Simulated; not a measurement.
# Polymorphs of Ge3As2

Level of theory: DFT PBE, scalar-relativistic, plane waves, PAW. Settings: cutoff 420 eV, Γ-centred meshes spaced at most about 0.3 Å⁻¹, and about 0.25 Å⁻¹ or finer for metals (2π included), Gaussian smearing. No spin polarisation.

The zero of energy is the elements' standard structures at the same level; no fitted shifts are applied.

These are static total energies at zero pressure. Only the structures computed here compete, so a lower one can exist. For metals, differences of a few meV/atom aren't resolved. Weakly bound directions are ill-defined at this level, which has no dispersion term (P6_3/mmc at 21.2 Å³/atom), and this can change margins and order among such cells. The zero gap of Imm2, P6_3/mmc at 21.2 Å³/atom, P6_3/mmc at 23.5 Å³/atom, Cmce may come from the functional, which often closes small gaps. The reference form of As is held partly by dispersion forces, which this level lacks.

Invented guesses were relaxed alike, and ends that match in structure were merged. ΔE counts from the first row. Coordination counts As atoms around Ge (those within 1.25 times the shortest such distance or 1.15 times the sum of covalent radii; a plus sign parts nearer from farther groups; the shortest distance is added where it is long for a bond; a slash parts the counts of unlike sites). The ends were matched against large subsets of the Crystallography Open Database and the Materials Project, so a missing match doesn't prove that a structure is unreported.

```tsv
#	reached from	type and space group	atoms	Å³/atom	coordination	ΔE (meV/atom)	gap on mesh (eV)	in databases
1	Ga2S3 type (Imm2)	Imm2 (No. 44)	5	23.0	Ge 2/3	0	0.00	no match
2	random cell	Pm (No. 6)	5	22.7	Ge 1/3+1 from 3.0 Å	28	0.00	no match
3	Sn3Pt2 type (P6_3/mmc)	P6_3/mmc (No. 194)	10	21.2	Ge 3/6	61	0.00	no match
4	ordered vacancies on the anion sites of nickel arsenide	P6_3/mmc (No. 194)	10	23.5	Ge 3/6 from 2.9 Å	69	0.00	no match
5	Rb2Se3 type (Cmc2_1), changed on relaxing	Cmce (No. 64)	10	20.4	Ge 2/4	91	0.00	no match
```

The lowest: Space group Imm2 (No. 44), orthorhombic, a = 3.855 Å, b = 12.192 Å, c = 4.899 Å. Around Ge on a site of symmetry m lie 3 As at 2.54–2.56 Å and 2 Ge at 2.95 Å; Ge on a site of symmetry mm2 has 2 As at 2.66 Å and 4 Ge at 2.95 Å; As has 4 Ge at 2.54–2.66 Å. Its energy over the elements is +0.12 eV/atom. It can't be a ground state, since the elements alone are lower. An observed structure of this formula, if there is one, may be missing.

```cif
data_structure
_symmetry_space_group_name_H-M 'Imm2'
_symmetry_Int_Tables_number 44
_cell_length_a 3.8552
_cell_length_b 12.1924
_cell_length_c 4.8988
_cell_angle_alpha 90.000
_cell_angle_beta 90.000
_cell_angle_gamma 90.000
_cell_volume 230.27
loop_
_atom_site_label
_atom_site_type_symbol
_atom_site_symmetry_multiplicity
_atom_site_Wyckoff_symbol
_atom_site_fract_x
_atom_site_fract_y
_atom_site_fract_z
_atom_site_occupancy
Ge1 Ge 4 d 0.50000 0.14673 0.66661 1
Ge2 Ge 2 a 0.00000 0.00000 0.39510 1
As1 As 4 d 0.00000 0.15471 0.01084 1
```

The second: Space group Pm (No. 6), monoclinic, a = 5.131 Å, b = 3.768 Å, c = 6.068 Å, β = 104.7°. Around Ge on its first site lie 1 As at 2.56 Å and 4 Ge at 2.57–2.68 Å; around Ge on its second site lie 3 Ge at 2.64–2.68 Å, 3 As at 2.98–3.00 Å, 1 Ge at 3.33 Å and 1 As at 3.52 Å; Ge on its third site is surrounded by 1 As at 2.51 Å and 3 Ge at 2.57–2.64 Å; As on its first site has 2 As at 2.55 Å, 1 Ge at 2.56 Å and 2 Ge at 3.00 Å; 1 more site not described. Counting As atoms around Ge, the first has Ge 2/3 and the second has Ge 1/3+1 from 3.0 Å. The second holds Ge–Ge nets (shortest 2.57 Å) and As–As chains (shortest 2.55 Å); in the first the shortest Ge–Ge distance is 2.95 Å, near bonding range too and the shortest As–As distance is 3.77 Å. Cells relaxed within their symmetry can be saddle points. Some types were kept out of the candidates beforehand, so the set may lack a known form.
